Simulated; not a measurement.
# Formation energy of CaHg (CsCl type)

```
Ca Hg
1.0
     3.79989    0.00000    0.00000
     0.00000    3.79989    0.00000
     0.00000    0.00000    3.79989
Ca Hg
1 1
Direct
  0.00000 0.00000 0.00000
  0.50000 0.50000 0.50000
```

The cell comes from a relaxation on PAW files under the same functional, begun from a prototype that needn't be the stable phase.

Level of theory: DFT with PBE, scalar-relativistic, in the program; a Γ-centred 10×10×10 k mesh, Fermi–Dirac smearing of 0.05 eV, no spin polarisation. LAPW: all electrons, basis error target 0.5 meV/atom; PAW: frozen-core files, cutoff 420 eV.

The elements are taken as Ca fcc, Hg alpha-Hg, each relaxed on PAW files under the same functional and computed by the same method as the compound; zero-point and thermal terms are left out.

Spin–orbit coupling is left out, which matters for the heavy atoms.

Problem. Give the formation energy by each method, with the residual pressure at this cell and the LAPW gap.

Solution. 

```
method  ΔE(formation) (eV/atom)  P at this cell (GPa)  gap (eV)
  LAPW                   -0.570                 -0.02      0.00
   PAW                   -0.569                 -0.02         –
```

Problem. Give the LAPW value for one formula unit in kJ/mol.

Solution. -0.570 eV/atom × 2 atoms × 96.485 kJ/(mol·eV) = -110.0 kJ/mol, at zero temperature and without zero-point motion.

Problem. What Bader charges does the PAW density give?

Solution. Ca1 +1.29 e, Hg2 -1.29 e.

Of two timed runs behind this (inputs of 2 atoms), the shorter took 12 s of wall time and the longer 24 s, on one thread of Arm Neoverse V1. Launch command: `dft run input.yaml --threads 1 --pin off --max-ram 2048MiB --backend cpu --events-out ev --progress --plain --runs-dir out`. The hosts were shared, and the program was a development build.
